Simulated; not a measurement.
A crystal relaxed with r2SCAN in a plane-wave code has space group Pm-3m (No. 221) and a = 3.319 Å.

```csv
atom,site,x,y,z
Ba,1a,0.0000,0.0000,0.0000
Xx,1b,0.5000,0.5000,0.5000
```

r2SCAN gives a direct gap of 2.27 eV at Γ. HSE06 gives a direct gap of 3.17 eV at Γ. The PBE gap is direct at Γ: 1.86 eV. Meshes: r2SCAN 8×8×8, HSE06 6×6×6, PBE 8×8×8. r2SCAN's ε∞ is 4.8 in all directions.

**Question.** Which element is Xx?
A. S
B. Te
C. O
D. Se

**Answer.** C. Xx is O: BaO, CsCl type. Ba has 8 O at 2.87 Å; O has 8 Ba at 2.87 Å.

These are computed values for a spin-unpolarised cell that may be hypothetical; none is a measurement.

Spin-orbit coupling is left out.

The meshes of the hybrids are coarse, so their gaps aren't converged to the digits shown.

Time and hardware: 8 timed runs behind this (inputs of 2 atoms) needed 4.6 s to 4.3 min of wall time each (median 22 s), on 2 threads (processor not recorded). The program was a development build.
